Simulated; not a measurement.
## Relaxing scandium (fcc)

The calculation used DFT, PBEsol, plane waves (420 eV) with PAW, scalar-relativistic. (PAW data from PBE, frozen cores regenerated.)

k-point mesh 12×12×12, Fermi-Dirac smearing 0.1 eV, no spin polarisation. Cell and atoms relax.

Starting structure:

```yaml
crystal:
  lattice:
    - [0.0, 2.3208600778, 2.3208600778]
    - [2.3208600778, 0.0, 2.3208600778]
    - [2.3208600778, 2.3208600778, 0.0]
  atoms:
    - { symbol: Sc, position: [0.0, 0.0, 0.0] }
hamiltonian:
  xc: pbesol
  pseudopotentials:
    kind: paw
    paw:
      Sc: "pseudopotentials/Sc.paw"
basis:
  ecutwfc: 420
  fft_grid_basis: typed
kpoints:
  mp_grid: { grid: [12, 12, 12], shift: [0, 0, 0] }
magnetization:
  spin_polarized: false
scf:
  occupations: { method: fermi_dirac, width: 0.1 }
relax:
  max_steps: 60
  f_tol: 0.01
  cell: {}
output:
  write_density: true
  write_potential: true
  elf: true
  volumetric_format: npy
```

Question: The pressure at the start is -2.6 GPa. By how much does the volume change?

Answer: From 25.00 to 23.70 Å³ per atom, -5.2 %. The final cell has a = 4.560 Å.

Question: How much energy does the relaxation gain?

Answer: 11.1 meV per atom.

The PBEsol relaxation behind this took 2.4 s of wall time on 2 threads (processor not recorded). The program was a development build.
